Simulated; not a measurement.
Method: DFT PBE, scalar-relativistic, plane waves, PAW, and for the lanthanide a 4f-in-core norm-conserving potential. Settings: cutoff 690 eV, Γ-centred meshes spaced at most about 0.3 Å⁻¹, and about 0.25 Å⁻¹ or finer for metals (2π included), Gaussian smearing. No spin polarisation in the final relaxations.

These are static total energies at zero pressure. All come from trial cells, and lower structures may exist.

Question: Which of these relaxed structures of HoF2 is the lowest in energy?
1.

```cif
data_structure
_symmetry_space_group_name_H-M 'P4_2/mnm'
_symmetry_Int_Tables_number 136
_cell_length_a 5.0165
_cell_length_b 5.0165
_cell_length_c 3.9585
_cell_angle_alpha 90.000
_cell_angle_beta 90.000
_cell_angle_gamma 90.000
_cell_volume 99.62
loop_
_atom_site_label
_atom_site_type_symbol
_atom_site_symmetry_multiplicity
_atom_site_Wyckoff_symbol
_atom_site_fract_x
_atom_site_fract_y
_atom_site_fract_z
_atom_site_occupancy
Ho1 Ho 2 a 0.00000 0.00000 0.00000 1
F1 F 4 f 0.31935 0.31935 0.00000 1
```

2.

```cif
data_structure
_symmetry_space_group_name_H-M 'I4/mmm'
_symmetry_Int_Tables_number 139
_cell_length_a 4.0739
_cell_length_b 4.0739
_cell_length_c 5.1341
_cell_angle_alpha 90.000
_cell_angle_beta 90.000
_cell_angle_gamma 90.000
_cell_volume 85.21
loop_
_atom_site_label
_atom_site_type_symbol
_atom_site_symmetry_multiplicity
_atom_site_Wyckoff_symbol
_atom_site_fract_x
_atom_site_fract_y
_atom_site_fract_z
_atom_site_occupancy
Ho1 Ho 2 a 0.00000 0.00000 0.00000 1
F1 F 4 d 0.00000 0.50000 0.25000 1
```

3.

```cif
data_structure
_symmetry_space_group_name_H-M 'P4/mmm'
_symmetry_Int_Tables_number 123
_cell_length_a 3.7498
_cell_length_b 3.7498
_cell_length_c 3.0034
_cell_angle_alpha 90.000
_cell_angle_beta 90.000
_cell_angle_gamma 90.000
_cell_volume 42.23
loop_
_atom_site_label
_atom_site_type_symbol
_atom_site_symmetry_multiplicity
_atom_site_Wyckoff_symbol
_atom_site_fract_x
_atom_site_fract_y
_atom_site_fract_z
_atom_site_occupancy
Ho1 Ho 1 b 0.00000 0.00000 0.50000 1
F1 F 2 f 0.00000 0.50000 0.00000 1
```

4.

```cif
data_structure
_symmetry_space_group_name_H-M 'P6/mmm'
_symmetry_Int_Tables_number 191
_cell_length_a 3.9549
_cell_length_b 3.9549
_cell_length_c 2.9032
_cell_angle_alpha 90.000
_cell_angle_beta 90.000
_cell_angle_gamma 120.000
_cell_volume 39.33
loop_
_atom_site_label
_atom_site_type_symbol
_atom_site_symmetry_multiplicity
_atom_site_Wyckoff_symbol
_atom_site_fract_x
_atom_site_fract_y
_atom_site_fract_z
_atom_site_occupancy
Ho1 Ho 1 b 0.00000 0.00000 0.50000 1
F1 F 2 c 0.33333 0.66667 0.00000 1
```

Answer: 2. It has space group I4/mmm (No. 139); the next, 1, with the rutile type, space group P4_2/mnm (No. 136), lies 25 meV/atom higher. Counting F atoms around Ho (those within 1.25 times the shortest such distance or 1.15 times the sum of covalent radii, 1.27 where that leaves under three), the lowest has Ho 8 and the next has Ho 6.

In I4/mmm, P4/mmm, P6/mmm an odd number of valence electrons (the lanthanide is held trivalent, its 4f shell in the core) allows no gap without spin; another valence of the lanthanide, a larger cell or a magnetic state could open one. Cells relaxed within their symmetry can be saddle points. Some structure types and database cells were kept out of the candidates from the start, so a known form may be missing.

The lanthanide is trivalent by construction, without f bands, f moments or other valences.

Time and hardware: 4 of the runs behind this (PBE cell relaxation; inputs of 3 to 6 atoms) needed 83 s to 6.3 min of wall time each, on one thread of Arm Neoverse V1. Launch command: `dft run input.yaml --threads 1 --pin off --max-ram 2560MiB --backend cpu --events-out ev --progress --plain --runs-dir out`. The hosts were shared with other jobs. The program was a development build.
